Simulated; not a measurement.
# MnO2 (element-swapped structure): how the settings move a relaxation

Aim: see which settings change the result for MnO2 (element-swapped structure), by how much, and at what cost.

Method: reference: DFT PBEsol, plane waves, PAW, scalar-relativistic, collinear spin.

**1. Starting point**

It takes space group P4_2/mnm (No. 136, tetragonal). The conventional cell has a = 4.423 Å, b = 4.423 Å, c = 2.907 Å, α = 90.00°, β = 90.00°, γ = 90.00°. Mn (site symmetry mmm) is surrounded by 6 O at 1.90 Å. O (site symmetry m2m) has 3 Mn at 1.90 Å as nearest neighbours.

Coordinates:

```cif
data_structure
_symmetry_space_group_name_H-M 'P4_2/mnm'
_symmetry_Int_Tables_number 136
_cell_length_a 4.4228
_cell_length_b 4.4228
_cell_length_c 2.9074
_cell_angle_alpha 90.000
_cell_angle_beta 90.000
_cell_angle_gamma 90.000
_cell_volume 56.87
loop_
_atom_site_label
_atom_site_type_symbol
_atom_site_symmetry_multiplicity
_atom_site_Wyckoff_symbol
_atom_site_fract_x
_atom_site_fract_y
_atom_site_fract_z
_atom_site_occupancy
Mn1 Mn 2 a 0.00000 0.00000 0.00000 1
O1 O 4 f 0.30400 0.30400 0.00000 1
```

**2. Baseline**

The input, input.yaml:

```yaml
crystal:
  lattice:
    - [4.42282626, 0.0, 0.0]
    - [0.0, 4.42282626, 0.0]
    - [0.0, 0.0, 2.90735226]
  atoms:
    - { symbol: Mn, position: [0.0, 0.0, 0.0], spin: 2.2 }
    - { symbol: Mn, position: [0.5, 0.5, 0.5], spin: -2.2 }
    - { symbol: O, position: [0.304, 0.304, 0.0] }
    - { symbol: O, position: [0.696, 0.696, 0.0] }
    - { symbol: O, position: [0.804, 0.196, 0.5] }
    - { symbol: O, position: [0.196, 0.804, 0.5] }
kpoints:
  mp_grid: { grid: [4, 4, 6], shift: [0, 0, 0] }
magnetization:
  spin_polarized: true
scf:
  occupations: { method: fermi_dirac }
hamiltonian:
  pseudopotentials: { kind: paw }
  xc: pbesol
basis:
  ecutwfc: 420
output:
  forces: true
  stress: true
  eigenvalues: true
relax:
  max_steps: 40
  cell: {}
```

The run is started by

```bash
$ dft run input.yaml --threads 1 --pin off --max-ram 2560MiB --backend cpu --events-out ev --progress --plain --runs-dir out
```

The program printed, shortened:

```text
Warning: RAYON_NUM_THREADS=1 ignored (pool sized by the plan → 1); use --threads N
[...]
Pseudopotentials: kind: paw
Pseudopotential: Mn, paw, valence charge 15, recommended cutoff 420 eV (normal), Mn.paw
Pseudopotential: O, paw, valence charge 6, recommended cutoff 420 eV (normal), O.paw
Functional definition: PBEsol
[...]
Crystal: 6 atoms, lattice volume = 56.872 Å³
Basis set: ecut = 420 eV, 1121 PW (Γ), exchange–correlation on 60×60×40 points (8 copies of the dense FFT grid, shifted against one another)
Bands: 36, of which v1, the nominal top of the filled ones, is band 27 counted from 1 (26 counted from 0)
Symmetry: 8 space group operations
Space group: Cmmm (ITA 65), of the structure as read, at distance tolerance 3.8e-5 Å
[...]
  F+E_penalty+E_count = -9981.20747972 eV   max|allowed force component| = 1.247e-3 eV/Å   (the final SCF, on the basis selected at the relaxed cell)
  cell:  # Å, volume = 54.0327 Å³
    - [4.371424484143957, 1.4672775728770693e-5, 0.0]
    - [1.4672775728770693e-5, 4.371424484143957, 0.0]
    - [0.0, 0.0, 2.827551735792359]
  atoms:
    - { symbol: Mn, position: [-1.2256893089957238e-20, 3.574927151237469e-21, 0.0] }
    - { symbol: Mn, position: [0.49999999999999994, 0.49999999999999994, 0.49999999999999994] }
    - { symbol: O, position: [0.30343477161005517, 0.30343477161005517, 0.0] }
    - { symbol: O, position: [0.6965652283899447, 0.6965652283899447, 0.0] }
    - { symbol: O, position: [0.8034351861421191, 0.19656481385788072, 0.49999999999999994] }
    - { symbol: O, position: [0.19656481385788072, 0.8034351861421191, 0.49999999999999994] }
```

Run time: 59 s. Hardware: 1 thread of Arm Neoverse V2, shared host; peak memory 0.4 GiB.

**3. Variant: symmetry.detect false, hubbard.sites [{species: Mn, l: d, u_eff: 3.0}], hubbard.double_counting fll**

input.yaml: that of step 2 with these lines changed.

```diff
@@ -12,2 +12,3 @@
     - { symbol: O, position: [0.196, 0.804, 0.5] }
+  symmetry: { detect: false }
 kpoints:
@@ -21,2 +22,3 @@
   xc: pbesol
+  hubbard: { sites: [{ species: Mn, l: d, u_eff: 3.0 }], double_counting: fll }
 basis:
```

The run is started by

```bash
$ dft run input.yaml --threads 1 --pin off --max-ram 2560MiB --backend cpu --events-out ev --progress --plain --runs-dir out
```

The program printed:

```text
Warning: RAYON_NUM_THREADS=1 ignored (pool sized by the plan → 1); use --threads N
Mn: projections on atomic orbitals take those of the free atom [Ne] 3s2 3p6 3d5 4s2, of charge +0.00 (hamiltonian.pseudopotentials.projection_atoms); the dataset's partial waves leave at most 9.0e-7 of an orbital's norm unspanned inside its sphere
O: projections on atomic orbitals take those of the free atom [He] 2s2 2p4, of charge +0.00 (hamiltonian.pseudopotentials.projection_atoms); the dataset's partial waves leave at most 1.9e-8 of an orbital's norm unspanned inside its sphere
the start keeps a symmetry that the run doesn't impose, so 6 atoms are moved at random by 1.00e-2 Å, to let the relaxation leave a saddle point. relax.escape_saddle: false keeps them in place
Engine: dft, aarch64-unknown-linux-gnu
[... 4 set-up lines as earlier in the session ...]
  exchange = pbesol_x
  correlation = pbesol_c
Crystal: 6 atoms, lattice volume = 56.872 Å³
Basis set: ecut = 420 eV, 1121 PW (Γ), exchange–correlation on 60×60×40 points (8 copies of the dense FFT grid, shifted against one another)
Bands: 36, of which v1, the nominal top of the filled ones, is band 27 counted from 1 (26 counted from 0)
Symmetry: 1 space group operations
k-points: 52 of 96 (time reversal used)
Non-local potential: Mn, projectors of the file, l = 0: 3, l = 1: 2, l = 2: 3, l = 3: 1
Non-local potential: O, projectors of the file, l = 0: 2, l = 1: 2, l = 2: 1
PAW form: soft (Blöchl's): semilocal exchange-correlation on the pseudo side does not see the compensation charge
PAW frozen core: Mn, regenerated for the run's functional, and the local potential with it (the file was generated under x = pbe(κ = 0.804, μ = 0.2195149727645171), c = pbe(β = 0.06672455060314922))
PAW frozen core: O, regenerated for the run's functional, and the local potential with it (the file was generated under x = pbe(κ = 0.804, μ = 0.2195149727645171), c = pbe(β = 0.06672455060314922))
PAW one-centre angular grid: Mn, 590 points (default); XC on 64 Gauss nodes
PAW one-centre angular grid: O, 110 points (default); XC on 64 Gauss nodes
Initial density: superposition of atomic densities (chi_scale 0.1, normalization cell, long waves kept (reshape's long-wave potential 0.00 eV rms))
Starting moments: Σ|m| = 4.4 μB on 2 of 6 sites
Initial wavefunctions: pseudopotential atomic-orbital guess
Functional: x = pbesol(κ = 0.804, μ = 0.12345679012345678), c = pbesol(β = 0.046)
SCF iter   1: F=—  HF=-9978.840857 eV  |F-HF|=—  |Δ(HF+E_count)|=         —  Δρ=1.68e-1 (↑1.68e-1 ↓1.67e-1)  dr2=6.30e1  dr2_m=1.23e-1  M=0.009 μB ∫|m|=4.055 μB  β_m=0.30  ethr=3.10e-3  ⟨swp⟩=5.5  Hψ=12866  notcnv=0  defer=1
preconditioner: auto → Kerker (q_TF=auto, 2.705 Å⁻¹)  [metal: Δε(μ)=0.007 eV  Ē_g=10.292 eV  σ=0.100 eV  W_gap=0.02  n_scr=18 (ndim 8)  ℏωp=30.4 eV  f_vac=0.000  D(μ)=6.32/eV (n_scr^D=72)]
spin=Collinear: Kerker preconditioning applied to the charge; magnetization (m = ρ↑ − ρ↓) channel mixes plain (no charge-response kernel on spin).
SCF iter   2: F=—  HF=-9976.790946 eV  |F-HF|=—  |Δ(HF+E_count)|=    2.05e0  Δρ=1.12e-1 (↑1.12e-1 ↓1.10e-1)  dr2=1.36e1  dr2_m=2.14e0  M=0.002 μB ∫|m|=5.907 μB  β_m=1.00  ethr=3.10e-3  ⟨swp⟩=3.3  Hψ=9319  notcnv=0
SCF iter   3: F=—  HF=-9975.883488 eV  |F-HF|=—  |Δ(HF+E_count)|=   9.07e-1  Δρ=4.76e-2 (↑4.76e-2 ↓4.71e-2)  dr2=3.30e0  dr2_m=4.07e-2  M=-0.001 μB ∫|m|=6.100 μB  β_m=1.00  ethr=3.10e-3  ⟨swp⟩=3.0  Hψ=8454  notcnv=0  defer=6
SCF iter   4: F=—  HF=-9976.688027 eV  |F-HF|=—  |Δ(HF+E_count)|=   8.05e-1  Δρ=4.61e-2 (↑4.57e-2 ↓4.61e-2)  dr2=4.19e0  dr2_m=3.05e-2  M=-0.007 μB ∫|m|=5.959 μB  β_m=0.30  ethr=3.10e-3  ⟨swp⟩=3.0  Hψ=8778  notcnv=0  defer=20
SCF iter   5: F=—  HF=-9976.480067 eV  |F-HF|=—  |Δ(HF+E_count)|=   2.08e-1  Δρ=1.16e-2 (↑1.16e-2 ↓1.11e-2)  dr2=1.89e-1  dr2_m=1.73e-2  M=-0.002 μB ∫|m|=6.141 μB  β_m=1.00  ethr=3.10e-3  ⟨swp⟩=3.2  Hψ=7109  notcnv=0  defer=14
SCF iter   6: F=—  HF=-9976.628254 eV  |F-HF|=—  |Δ(HF+E_count)|=   1.48e-1  Δρ=6.64e-3 (↑6.64e-3 ↓6.55e-3)  dr2=8.50e-2  dr2_m=1.17e-3  M=-0.002 μB ∫|m|=6.165 μB  β_m=1.00  ethr=3.50e-4  ⟨swp⟩=2.0  Hψ=4939  notcnv=0  defer=14
SCF iter   7: F=—  HF=-9976.719351 eV  |F-HF|=—  |Δ(HF+E_count)|=   9.11e-2  Δρ=1.59e-3 (↑1.58e-3 ↓1.59e-3)  dr2=1.02e-3  dr2_m=6.29e-4  M=-0.002 μB ∫|m|=6.173 μB  β_m=0.30  ethr=1.57e-4  ⟨swp⟩=2.5  Hψ=5896  notcnv=0  defer=14
Mixer restart at iter 7: flushing history
spin-set hold released at iteration 7 (site moments contracting): the magnetisation degrees of freedom join the quasi-Newton model from the next iteration; the mixer history was flushed
SCF iter   8: F=—  HF=-9976.773527 eV  |F-HF|=—  |Δ(HF+E_count)|=   5.42e-2  Δρ=1.72e-3 (↑1.72e-3 ↓1.71e-3)  dr2=1.67e-3  dr2_m=9.93e-4  M=-0.002 μB ∫|m|=6.184 μB  β_m=0.65  ethr=1.89e-6  ⟨swp⟩=2.0  Hψ=7310  notcnv=0  defer=14
SCF iter   9: F=—  HF=-9976.834790 eV  |F-HF|=—  |Δ(HF+E_count)|=   6.13e-2  Δρ=2.96e-3 (↑2.89e-3 ↓2.96e-3)  dr2=1.23e-2  dr2_m=5.24e-4  M=-0.002 μB ∫|m|=6.210 μB  β_m=0.53  ethr=1.89e-6  ⟨swp⟩=2.9  Hψ=7535  notcnv=0  defer=14
SCF iter  10: F=—  HF=-9976.833061 eV  |F-HF|=—  |Δ(HF+E_count)|=   1.73e-3  Δρ=8.57e-4 (↑8.57e-4 ↓8.34e-4)  dr2=3.55e-4  dr2_m=2.84e-4  M=-0.002 μB ∫|m|=6.213 μB  β_m=0.68  ethr=1.89e-6  ⟨swp⟩=2.0  Hψ=7704  notcnv=0  defer=15
SCF iter  11: F=—  HF=-9976.833203 eV  |F-HF|=—  |Δ(HF+E_count)|=   1.43e-4  Δρ=2.36e-4 (↑1.91e-4 ↓2.36e-4)  dr2=2.17e-5  dr2_m=1.36e-5  M=-0.002 μB ∫|m|=6.214 μB  β_m=0.84  ethr=6.57e-7  ⟨swp⟩=1.0  Hψ=3766  notcnv=0  defer=15
SCF iter  12: F=—  HF=-9976.833213 eV  |F-HF|=—  |Δ(HF+E_count)|=   9.86e-6  Δρ=9.71e-5 (↑9.71e-5 ↓7.83e-5)  dr2=1.48e-5  dr2_m=3.01e-7  M=-0.002 μB ∫|m|=6.215 μB  β_m=0.72  ethr=4.01e-8  ⟨swp⟩=2.0  Hψ=6261  notcnv=0  defer=15
SCF iter  13: F=—  HF=-9976.833211 eV  |F-HF|=—  |Δ(HF+E_count)|=   1.74e-6  Δρ=4.03e-5 (↑2.41e-5 ↓4.03e-5)  dr2=1.44e-6  dr2_m=1.40e-7  M=-0.002 μB ∫|m|=6.215 μB  β_m=0.81  ethr=2.75e-8  ⟨swp⟩=2.7  Hψ=6093  notcnv=0  defer=15
SCF iter  14: F=—  HF=-9976.833212 eV  |F-HF|=—  |Δ(HF+E_count)|=   3.25e-7  Δρ=2.67e-5 (↑2.67e-5 ↓1.80e-5)  dr2=9.51e-7  dr2_m=3.18e-8  M=-0.002 μB ∫|m|=6.216 μB  β_m=0.68  ethr=2.67e-9  ⟨swp⟩=2.2  Hψ=6304  notcnv=0  defer=15
iter 15 did not close the SCF: its close was put off until two iterations running show no level that it waits for move by more than its bar (scf_convergence_deferred on its scf_iter line)
SCF iter  15: F=-9976.833212 eV  HF=-9976.833212 eV  |F-HF|=3.05e-8  |Δ(HF+E_count)|=   9.92e-8  Δρ=9.43e-6 (↑9.43e-6 ↓6.06e-6)  dr2=8.50e-8  dr2_m=1.10e-8  M=-0.002 μB ∫|m|=6.216 μB  β_m=0.84  ethr=1.85e-10  ⟨swp⟩=4.1  Hψ=13906  notcnv=0
iter 16 did not close the SCF: its close was put off until two iterations running show no level that it waits for move by more than its bar (scf_convergence_deferred on its scf_iter line)
SCF iter  16: F=-9976.833212 eV  HF=-9976.833212 eV  |F-HF|=4.32e-9  |Δ(HF+E_count)|=   2.07e-8  Δρ=3.11e-6 (↑2.05e-6 ↓3.11e-6)  dr2=1.19e-8  dr2_m=5.30e-10  M=-0.002 μB ∫|m|=6.216 μB  β_m=0.78  ethr=1.57e-10  ⟨swp⟩=2.0  Hψ=11875  notcnv=0
SCF iter  17: F=-9976.833212 eV  HF=-9976.833212 eV  |F-HF|=1.34e-9  |Δ(HF+E_count)|=  8.04e-10  Δρ=1.79e-6 (↑9.53e-7 ↓1.79e-6)  dr2=3.31e-9  dr2_m=2.03e-10  M=-0.002 μB ∫|m|=6.216 μB  ethr=2.21e-11  ⟨swp⟩=1.3  Hψ=9725  notcnv=0
SCF 1 converged in 17 iterations: F = -9976.833212 eV  dr2 = 3.31e-9
relax step   1: F+E_penalty+E_count = -9976.83321160 eV  Δ(F+E_penalty+E_count) = +0.000e0 eV  max|allowed force component| = 3.758e-1 eV/Å  Δτ_max = 0.0000 Å  P = -7.227 GPa  Ω = 56.872 Å³  (17 SCF iters, dr2 threshold 1.00e-7 eV, accepted)
[... from here on, the SCF cycles and remarks between the steps are left out, and one step in 2 is shown ...]
relax step   2: F+E_penalty+E_count = -9976.87448008 eV  Δ(F+E_penalty+E_count) = -4.127e-2 eV  max|allowed force component| = 2.215e-1 eV/Å  Δτ_max = 0.0067 Å  P = -3.371 GPa  Ω = 55.943 Å³  energy of the carried Pulay correction = +5.514e-3 eV  (8 SCF iters, dr2 threshold 6.00e-7 eV, accepted)
relax step   4: F+E_penalty+E_count = -9976.88891975 eV  Δ(F+E_penalty+E_count) = -5.538e-4 eV  max|allowed force component| = 2.701e-3 eV/Å  Δτ_max = 0.0004 Å  P = +0.023 GPa  Ω = 55.209 Å³  energy of the carried Pulay correction = +9.939e-3 eV  (4 SCF iters, dr2 threshold 6.00e-7 eV, accepted)
relax step   6: F+E_penalty+E_count = -9976.88102633 eV  Δ(F+E_penalty+E_count) = -3.695e-4 eV  max|allowed force component| = 1.969e-4 eV/Å  Δτ_max = 0.0001 Å  P = -0.002 GPa  Ω = 55.155 Å³  energy of the carried Pulay correction = +3.257e-4 eV  (4 SCF iters, dr2 threshold 2.21e-7 eV, accepted)
relax step   7: F+E_penalty+E_count = -9976.88072110 eV  Δ(F+E_penalty+E_count) = +3.052e-4 eV  max|allowed force component| = 2.082e-4 eV/Å  Δτ_max = 0.0000 Å  P = -0.009 GPa  Ω = 55.155 Å³  stress off target by 9.84e-3 GPa  SCF on the basis re-selected at this cell (its energy is not comparable with the rows above)  (7 SCF iters)
[... 1 line left out ...]
WARN: the relaxation ended near the 8 symmetry operations of its rattled start. A stable structure does so, and so can a saddle point along a move or strain that wasn't checked. `relax.random_displacement` or `relax.escape_saddle: true` tries the moves, and a distorted `crystal.lattice` a strain
SCF converged after 7 iterations
Magnetization: 0.0000 μB (27.0000 up, 27.0000 down)
Absolute magnetization: 6.1296 μB (∫|ρ↑−ρ↓|, with the PAW one-centre terms)
Spin contamination: 3.0046 ħ² per cell (⟨S²⟩ above its minimum at these occupations)
Per-site moments (μB) at R_I (Å): [(2.4760273497535183, 0.7748671668019881), (-2.4760273843838108, 0.7748679433696148), (-0.02065858790431809, 0.7748731221651686), (-0.02066228354626904, 0.7748679433696148), (0.020661254168263487, 0.7748671668019881), (0.0206582486266673, 0.7748718039351878)]
Free energy (F): -9976.880721 eV
Harris-Foulkes:  -9976.880721 eV  (|F-HF|=1.64e-11)
Internal energy: -9976.872891 eV  (E = F + TS)
E sigma→0 (E₀):  -9976.876806 eV
Entropy (-TS):   -0.007830 eV (-1.305 meV/atom)
Fermi energy:    10.833822 eV
--- Per-component energies (eV) ---
  E_band       = -591.745819
  E_kinetic    = 1297.329077
  E_local      = -5423.311325  (includes V_loc(G=0)·N_el)
  E_nonlocal   = 667.947118
  E_hartree    = 2124.897222
  E_xc         = -516.008883
  E_vxc        = -662.747465  (∫ρ·V_xc dr)
  E_hubbard    = 4.051078  (on-site DFT+U / exact-exchange correction)
  E_vhub       = -7.005976  (the Hubbard potential's part of the band-sum identity)
  E_paw        = -3137.266538  (= ΣΔE_a)
  E_vpaw       = -713.761510  (= ΣTr[D̂ρ^β])
  E_aug_tail   = 0.009876  (compensation charges beyond the density's cutoff)
  E_ewald      = -4995.000969
  E_core_change = 0.480452  (= ΣΔE_core)
  E_smearing   = -0.007830  (= −TS)
  E_closure    = 0.000000  (closes the sum)
  Σ components = -9976.880721   (vs F -9976.880721, Δ=0.00e0)
--- Forces (eV/Å), atoms counted from 1 ---
  atom   1  Mn    -0.00008183    -0.00010528     0.00006161
  atom   2  Mn     0.00006015    -0.00020810     0.00006163
  atom   3  O     -0.00001448    -0.00001773     0.00003933
  atom   4  O      0.00005757     0.00007029    -0.00011258
  atom   5  O     -0.00003326     0.00012810    -0.00019622
  atom   6  O      0.00001155     0.00013314     0.00014626
  max |Σ_I F_I| component: 4.12e-7 eV/Å
--- Stress (GPa, compression-positive) ---
       -0.009070       0.000136       0.000113
        0.000136      -0.009616      -0.000204
        0.000113      -0.000204      -0.009566
  P = ⅓ Tr σ = -0.0094 GPa (-0.094 kbar)
--- Band table (eV; the first three rows and the last of 104) ---
[... 4 lines left out ...]
Occupation matrices written to <dir>
--- The result so far, ahead of a search for a lower minimum behind the relaxation; the run's own can be another ---
--- Relaxed structure (5 steps of the walk, 5 accepted, 2 SCFs on fresh bases) ---
  F+E_penalty+E_count = -9976.88072110 eV   max|allowed force component| = 2.082e-4 eV/Å   (the final SCF, on the basis selected at the relaxed cell)
  cell:  # Å, volume = 55.1548 Å³
    - [4.374577188003181, -1.3623463952389346e-6, 2.2656119592379767e-6]
    - [-1.3623463952389346e-6, 4.3761417702231356, -7.15350084645008e-6]
    - [1.4893038213021643e-6, -4.702365779305686e-6, 2.8810826900681055]
  atoms:
    - { symbol: Mn, position: [0.0001852846940090966, 0.0010427339763504893, 0.0010749041270824902] }
    - { symbol: Mn, position: [0.5001836489158714, 0.5010437775497445, 0.5010751371349608] }
    - { symbol: O, position: [0.3051747180278866, 0.30636797633509694, 0.0010743149710465405] }
    - { symbol: O, position: [0.695193746619452, 0.6957146416931643, 0.0010782559831676447] }
    - { symbol: O, position: [0.8051735733354944, 0.1957126374599097, 0.501080294029109] }
    - { symbol: O, position: [0.19519220945112992, 0.8063647548501571, 0.5010716520890306] }
--- Search for a lower minimum behind the relaxation: the rows below count on from the relaxation's ---
[... 2 lines left out ...]
spin=Collinear: Kerker preconditioning applied to the charge; magnetization (m = ρ↑ − ρ↓) channel mixes plain (no charge-response kernel on spin).
[... 7 lines left out ...]
spin-set hold released at iteration 7 (site moments contracting): the magnetisation degrees of freedom join the quasi-Newton model from the next iteration; the mixer history was flushed
[... 7 lines left out ...]
SCF 1 converged in 14 iterations: F = -9976.880721 eV  dr2 = 2.59e-8
a single-point calculation of the run's input, under the relaxation's own `scf.mixing.negative_modes` where the relaxation goes by `scf.lower_state_search: light` itself or types `scf.max_iter`, was made at the relaxed geometry, from the atoms, in 14 SCF iterations in all. It converged +0.0 meV from the relaxation's final energy, with moments (2.48, -2.48, -0.02, -0.02, 0.02, 0.02 Bohr magnetons, atom by atom), which does not count as lower, and the relaxation's result stands. No further magnetic order was relaxed to its end, and one can end lower (see `relax.adjacent_minimum`).
SCF converged after 7 iterations
Magnetization: 0.0000 μB (27.0000 up, 27.0000 down)
Absolute magnetization: 6.1296 μB (∫|ρ↑−ρ↓|, with the PAW one-centre terms)
Spin contamination: 3.0046 ħ² per cell (⟨S²⟩ above its minimum at these occupations)
Per-site moments (μB) at R_I (Å): [(2.4760273497535183, 0.7748671668019881), (-2.4760273843838108, 0.7748679433696148), (-0.02065858790431809, 0.7748731221651686), (-0.02066228354626904, 0.7748679433696148), (0.020661254168263487, 0.7748671668019881), (0.0206582486266673, 0.7748718039351878)]
Free energy (F): -9976.880721 eV
Harris-Foulkes:  -9976.880721 eV  (|F-HF|=1.64e-11)
Internal energy: -9976.872891 eV  (E = F + TS)
E sigma→0 (E₀):  -9976.876806 eV
Entropy (-TS):   -0.007830 eV (-1.305 meV/atom)
Fermi energy:    10.833822 eV
--- Per-component energies (eV) ---
  E_band       = -591.745819
  E_kinetic    = 1297.329077
  E_local      = -5423.311325  (includes V_loc(G=0)·N_el)
  E_nonlocal   = 667.947118
  E_hartree    = 2124.897222
  E_xc         = -516.008883
  E_vxc        = -662.747465  (∫ρ·V_xc dr)
  E_hubbard    = 4.051078  (on-site DFT+U / exact-exchange correction)
  E_vhub       = -7.005976  (the Hubbard potential's part of the band-sum identity)
  E_paw        = -3137.266538  (= ΣΔE_a)
  E_vpaw       = -713.761510  (= ΣTr[D̂ρ^β])
  E_aug_tail   = 0.009876  (compensation charges beyond the density's cutoff)
  E_ewald      = -4995.000969
  E_core_change = 0.480452  (= ΣΔE_core)
  E_smearing   = -0.007830  (= −TS)
  E_closure    = 0.000000  (closes the sum)
  Σ components = -9976.880721   (vs F -9976.880721, Δ=0.00e0)
--- Forces (eV/Å), atoms counted from 1 ---
  atom   1  Mn    -0.00008183    -0.00010528     0.00006161
  atom   2  Mn     0.00006015    -0.00020810     0.00006163
  atom   3  O     -0.00001448    -0.00001773     0.00003933
  atom   4  O      0.00005757     0.00007029    -0.00011258
  atom   5  O     -0.00003326     0.00012810    -0.00019622
  atom   6  O      0.00001155     0.00013314     0.00014626
  max |Σ_I F_I| component: 4.12e-7 eV/Å
--- Stress (GPa, compression-positive) ---
       -0.009070       0.000136       0.000113
        0.000136      -0.009616      -0.000204
        0.000113      -0.000204      -0.009566
  P = ⅓ Tr σ = -0.0094 GPa (-0.094 kbar)
--- Band table (eV; the first three rows and the last of 104) ---
[... 4 lines left out ...]
--- Relaxed structure (5 steps of the walk, 5 accepted, 2 SCFs on fresh bases) ---
  F+E_penalty+E_count = -9976.88072110 eV   max|allowed force component| = 2.082e-4 eV/Å   (the final SCF, on the basis selected at the relaxed cell)
  cell:  # Å, volume = 55.1548 Å³
    - [4.374577188003181, -1.3623463952389346e-6, 2.2656119592379767e-6]
    - [-1.3623463952389346e-6, 4.3761417702231356, -7.15350084645008e-6]
    - [1.4893038213021643e-6, -4.702365779305686e-6, 2.8810826900681055]
  atoms:
    - { symbol: Mn, position: [0.0001852846940090966, 0.0010427339763504893, 0.0010749041270824902] }
    - { symbol: Mn, position: [0.5001836489158714, 0.5010437775497445, 0.5010751371349608] }
    - { symbol: O, position: [0.3051747180278866, 0.30636797633509694, 0.0010743149710465405] }
    - { symbol: O, position: [0.695193746619452, 0.6957146416931643, 0.0010782559831676447] }
    - { symbol: O, position: [0.8051735733354944, 0.1957126374599097, 0.501080294029109] }
    - { symbol: O, position: [0.19519220945112992, 0.8063647548501571, 0.5010716520890306] }
```

Wall time 3.5 min (1 thread of Arm Neoverse V2, shared host); peak memory 0.53 GiB.

Changing the use of symmetry and Hubbard U moves the energy by +721.1 meV/atom, and the absolute moment goes from 5.24 to 6.13 μB and the final volume goes from 54.03 to 55.15 Å³. The U term adds an energy of its own, so the shift says nothing about which run is better. U shifts the shell's levels, filled ones down and empty ones up and enlarges the moments. Cost: 71 SCF cycles against 75, 3.5 min against 59 s.

[end of part 1 of 3]
